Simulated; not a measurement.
# NbH: before and after

Level of theory: DFT PBE, scalar-relativistic, plane waves, PAW. Settings: cutoff 420 eV, Γ-centred meshes no coarser than 0.19 Å⁻¹ for metals and 0.3 Å⁻¹ for insulators (2π included), Gaussian smearing.

The start was the caesium chloride type (Pm-3m, No. 221), relaxed within its symmetry. A cell of 8 atoms (4 times the primitive one) was then disturbed at random, relaxed without symmetry and relaxed once more on a fine mesh. For metals, differences of a few meV/atom aren't resolved.

Before:

```cif
data_structure
_symmetry_space_group_name_H-M 'Pm-3m'
_symmetry_Int_Tables_number 221
_cell_length_a 2.7644
_cell_length_b 2.7644
_cell_length_c 2.7644
_cell_angle_alpha 90.000
_cell_angle_beta 90.000
_cell_angle_gamma 90.000
_cell_volume 21.13
loop_
_atom_site_label
_atom_site_type_symbol
_atom_site_symmetry_multiplicity
_atom_site_Wyckoff_symbol
_atom_site_fract_x
_atom_site_fract_y
_atom_site_fract_z
_atom_site_occupancy
Nb1 Nb 1 a 0.00000 0.00000 0.00000 1
H1 H 1 b 0.50000 0.50000 0.50000 1
```

After:

```
Nb H
1.0
     2.99182    0.00000    0.00000
     0.00367    4.91048    0.00000
     1.00322    0.02680    5.68770
Nb H
4 4
Direct
  0.15861 0.52963 0.16206
  0.65988 0.53359 0.64465
  0.90037 0.02978 0.90410
  0.39956 0.03020 0.40926
  0.45941 0.16203 0.71782
  0.66195 0.27746 0.15894
  0.10025 0.65381 0.83840
  0.65997 0.78350 0.16477
```

Task: Is this a distortion of the same structure or a reconstruction, and what lowers the energy?

Result: A reconstruction, from Pm-3m (No. 221) to P1 (No. 1). Each Nb has on average 14 Nb contacts in place of 6, longer on average (2.76 → 3.20 Å); H–Nb bonds form, at 1.92 Å where the closest pair was 2.39 Å apart.

Task: What does it gain?

Result: 666 meV/atom, with the volume going from 10.56 to 10.44 Å³/atom. Against the elements the energy goes from 0.46 to -0.21 eV/atom.

Cost: 6 of the runs behind this took 2 s to 4 min of wall time each (median 5.9 s), on one thread of AMD EPYC 9R45 (Zen 5) or Intel Xeon 6975P-C (Granite Rapids), where recorded. Among them: PBE single point (8 atoms), 2 s; PBE cell relaxation (3 runs, 2 to 8 atoms), 6.9 s to 4 min each. Launch command of the longest: `dft run input.yaml --threads 1 --pin off --max-ram 2560MiB --backend cpu --events-out ev --progress --plain --runs-dir out`. The times give a sense of scale, and aren't a controlled comparison. Some hosts were shared, so the times are rough. The program was a development build.
